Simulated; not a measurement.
**A plane-wave run on Ba₂CuBrO₂**

input.yaml

```yaml
crystal:
  lattice:
    - [2.236565, 3.666658, -0.023935]
    - [-2.174324, 3.630723, 0.022531]
    - [-0.124526, -2.43427, 9.631341]
  atoms:
    - { symbol: Ba, position: [0.238876, 0.25509, 0.763327] }
    - { symbol: Ba, position: [0.737692, 0.741532, 0.243625] }
    - { symbol: Cu, position: [0.494923, 0.494517, 0.501349] }
    - { symbol: Br, position: [0.010676, 0.980688, 0.998079] }
    - { symbol: O, position: [0.419569, 0.45964, 0.306036] }
    - { symbol: O, position: [0.589123, 0.536666, 0.687335] }
kpoints:
  mp_grid: { grid: [5, 5, 2], shift: [0.0, 0.5, 0.5] }
magnetization:
  spin_polarized: true
scf:
  occupations: { method: fermi_dirac }
  lower_state_search: "off"
  max_iter: 200
hamiltonian:
  pseudopotentials: { kind: paw }
  xc: r2scan
  hubbard:
    projectors: all-electron-ortho-atomic
    sites:
      - { species: Cu, l: d, u_eff: 5.56 }
      - { species: O, l: p, u_eff: 0.0 }
    v: [{ species: [Cu, O], l: [d, p], v: 1.59, r_cut: 2.152 }]
basis:
  ecutwfc: 500
  fft_grid_basis: typed
output:
  forces: true
  stress: true
  eigenvalues: true
  bader: true
  populations: true
  elf: true
  write_potential: true
  volumetric_format: npy
  dos:
    e_range: [-12, 8]
    de: 0.05
    projected: { site_lists: { Ba: [Ba], Br: [Br], Cu: [Cu], O: [O] } }
checkpoint:
  read: saved_state
```

The saved state is an earlier solution for the same cell, perhaps on another mesh. The state carries no moments; the state need not be the lowest.

Excerpt of what it printed:

```
Ba: projections on atomic orbitals take those of the free atom [Kr 4d10] 5s2 5p6 6s2, of charge +0.00 (hamiltonian.pseudopotentials.projection_atoms); the dataset's partial waves leave at most 9.7e-6 of an orbital's norm unspanned inside its sphere
Cu: projections on atomic orbitals take those of the free atom [Ne] 3s2 3p6 3d10 4s1, of charge +0.00 (hamiltonian.pseudopotentials.projection_atoms); the dataset's partial waves leave at most 2.0e-6 of an orbital's norm unspanned inside its sphere
Br: projections on atomic orbitals take those of the free atom [Ar 3d10] 4s2 4p5, of charge +0.00 (hamiltonian.pseudopotentials.projection_atoms); the dataset's partial waves leave at most 2.8e-6 of an orbital's norm unspanned inside its sphere
O: projections on atomic orbitals take those of the free atom [He] 2s2 2p4, of charge +0.00 (hamiltonian.pseudopotentials.projection_atoms); the dataset's partial waves leave at most 1.9e-8 of an orbital's norm unspanned inside its sphere
band count auto-derived: 36 (N_el = 58.0; filled up to band 29; 35 by the electrons, moments and atoms)
Pseudopotentials: kind: paw
Pseudopotential: Ba, paw, valence charge 10, recommended cutoff 500 eV (meta_gga), Ba.paw
Pseudopotential: Cu, paw, valence charge 19, recommended cutoff 500 eV (meta_gga), Cu.paw
Pseudopotential: Br, paw, valence charge 7, recommended cutoff 500 eV (meta_gga), Br.paw
Pseudopotential: O, paw, valence charge 6, recommended cutoff 500 eV (meta_gga), O.paw
Functional definition: r2SCAN
  exchange = r2scan_x(k0 = k0, k1 = k1, a1 = a1)
  correlation = r2scan_c
Crystal: 6 atoms, lattice volume = 154.971 Å³
Basis set: ecut = 500 eV, 3919 PW (Γ), exchange–correlation on 128×128×300 points (64 copies of the dense FFT grid, shifted against one another)
Bands: 36, of which v1, the nominal top of the filled ones, is band 29 counted from 1 (28 counted from 0)
Symmetry: 1 space group operations
Space group: P1 (ITA 1), of the structure as read, at distance tolerance 5.4e-5 Å
k-points: 25 of 50 (time reversal used)
Initial density: read from a saved state, or passed on in memory by an earlier SCF of this step, an earlier step, the calling program or the single point that the run made first
Functional: x = r2scan, c = r2scan; τ floored in thin density (d = 2e-4 eV/Å³)
Magnetization: 0.0000 μB (29.0000 up, 29.0000 down)
Absolute magnetization: 0.0000 μB (∫|ρ↑−ρ↓|)
Spin contamination: 0.0000 ħ² per cell (⟨S²⟩ above its minimum at these occupations)
Per-site moments (μB) at R_I (Å): [(0.0, 1.0198), (0.0, 0.9984), (0.0, 0.7397), (0.0, 1.3615), (0.0, 0.7766), (0.0, 0.7397)]
Free energy (F): -22497.7004 eV
Harris-Foulkes:  -22497.7004 eV  (|F-HF|=2.77e-8)
Internal energy: -22497.7004 eV  (E = F + TS)
E sigma→0 (E₀):  -22497.7004 eV
Entropy (-TS):    0.0000 eV (-0.000 meV/atom)
Fermi energy:    7.2201 eV
--- Per-component energies (eV) ---
  E_band       = -724.0510
  E_kinetic    = 1125.9954
  E_local      = -9095.9402  (includes V_loc(G=0)·N_el)
  E_nonlocal   = 678.6187
  E_hartree    = 3976.3656
  E_xc         = -797.0609
  E_vxc        = -748.3199  (∫ρ·V_xc dr)
  E_hubbard    = 0.5847  (on-site DFT+U / exact-exchange correction)
  E_vhub       = -25.8462  (the Hubbard potential's part of the band-sum identity)
  E_paw        = -14775.9542  (= ΣΔE_a)
  E_vpaw       = -654.6716  (= ΣTr[D̂ρ^β])
  E_aug_tail   = 0.0021  (compensation charges beyond the density's cutoff)
  E_vtau       = 43.3715  (kinetic-family band-sum trace: ∫τ·v_τ [+ j·A + Jᵃ·Aᵃ] dr)
  E_ewald      = -3609.9294
  E_core_change = -0.3824  (= ΣΔE_core)
  E_smearing   =  0.0000  (= −TS)
--- Forces (eV/Å), atoms counted from 1 ---
  atom   1  Ba     0.5104     0.1603    -0.3336
  atom   2  Ba    -0.1533     0.5542    -0.0036
  atom   3  Cu    -0.0165     0.1563    -1.0447
  atom   4  Br    -0.1167    -0.0449     0.0943
  atom   5  O      0.2551    -0.6436     0.9900
  atom   6  O     -0.4790    -0.1824     0.2976
--- Stress (GPa, compression-positive) ---
       -0.5900       0.4084       0.7809
        0.4084       1.7904      -0.4959
        0.7809      -0.4959       0.0862
  P = ⅓ Tr σ = 0.4289 GPa (4.289 kbar)
--- Löwdin populations: 6 sites ---
  site symbol       q [e]    m [muB]
     0     Ba      8.2791     0.0000
     1     Ba      8.2675     0.0000
     2     Cu     18.5615     0.0000
     3     Br      7.6771     0.0000
     4      O      7.2665     0.0000
     5      O      7.2567     0.0000
  spilling = 0.0119 (of n_electrons = 58.0000)
--- Bader charges: 6 sites ---
  site symbol  charge [e]  shift [e]    m [muB]
     0     Ba      1.5342     0.0000     0.0000
     1     Ba      1.5277     0.0000     0.0000
     2     Cu      0.3824     0.0056     0.0000
     3     Br     -0.7977     0.0000     0.0000
     4      O     -1.3282     0.0024     0.0000
     5      O     -1.3185     0.0032     0.0000
```

Total energies depend on the potentials used, so only differences within one code and one set of settings carry meaning.

Origin: a cell with some sites substituted, so it need not be a known compound. Caveats: the input typed no starting moments.

Timing: the run behind this (6 atoms in its input) needed 2 min on one thread (processor not recorded). The program was a development build.
